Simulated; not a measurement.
# antiCdI2-structured Na2Te

Level of theory: DFT, PBE, scalar-relativistic, no spin polarisation; plane waves to 420 eV with PAW datasets, Γ-centred 8×8×8 mesh, 0.05 eV Gaussian smearing; PAW files: the program's generated set soft_2.

```xyz
3
Lattice="4.9944 0.0000 0.0000 -2.4972 4.3253 0.0000 0.0000 0.0000 5.1132" Properties=species:S:1:pos:R:3 pbc="T T T"
Na    0.0000    2.8835    1.0855
Na    2.4972    1.4418    4.0277
Te    0.0000    0.0000    0.0000
```

This is a trial structure; measured cells of the compound in the Crystallography Open Database are in space group Fm-3m.

The cell is relaxed to zero pressure at this level.

Elastic constants come from the stress of slightly strained cells with relaxed atoms, in GPa, Voigt order xx, yy, zz, yz, xz, xy in the Cartesian frame of the vectors above.

```
35.8  6.8 -1.4 -4.1  0.0  0.0
 6.8 35.8 -1.4  4.1  0.0  0.0
-1.4 -1.4  3.1  0.0  0.0  0.0
-4.1  4.1  0.0 -1.1  0.0  0.0
 0.0  0.0  0.0  0.0 -1.1 -4.1
 0.0  0.0  0.0  0.0 -4.1 14.5
```

Task: Is the crystal mechanically stable, and what are its polycrystalline moduli?

Result: Unstable: the tensor has an eigenvalue of -2.2 GPa, so some strain lowers the energy and averaged moduli mean nothing. This holds for the static lattice at 0 K; thermal motion can hold such a phase at higher temperature.

It ran for 2.6 min on 2 threads of Arm Neoverse V1, with other jobs on the host, peak memory 0.6 GiB.

No spin–orbit coupling, a notable omission for heavy elements.
